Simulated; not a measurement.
## How far is this InAs from the hull?

Computed with DFT PBE, scalar-relativistic, plane waves, PAW. Settings: cutoff 420 eV, Γ-centred meshes spaced at most about 0.3 Å⁻¹, and about 0.25 Å⁻¹ or finer for metals (2π included), Gaussian smearing. No spin polarisation.

Formation energies are uncorrected and refer to the elements' standard structures at the same level.

All energies are static (0 K, no zero-point motion). The reference form of As is held partly by dispersion forces, which this level lacks.

The competitors are the elements and 1 reference phase of this chemical system (from databases or known types: InAs), relaxed at the same level; other known phases may be missing.

The candidate was reached from: SmSe type (Fm-3m).

```yaml
crystal:
  lattice:
    - [0.00000, 2.87463, 2.87463]
    - [2.87463, 0.00000, 2.87463]
    - [2.87463, 2.87463, 0.00000]
  atoms:
    - { symbol: In, position: [0.50000, 0.50000, 0.50000] }
    - { symbol: As, position: [0.00000, 0.00000, 0.00000] }
```

Question: Is it stable, and against what?

Answer: Not the lowest form: another structure of the same formula lies lower. Its formation energy is -0.045 eV/atom. The lowest competing phase at this composition is this:

```tsv
phase	space group	source	share of atoms	ΔE_f (eV/atom)
InAs	F-43m (No. 216)	Materials Project	1.0000	-0.244
```

The candidate lies 199 meV/atom above this phase. The same end was reached from a Materials Project cell. It is metastable at best. Whether it is a true minimum wasn't tested by phonons. It has the rock salt type.
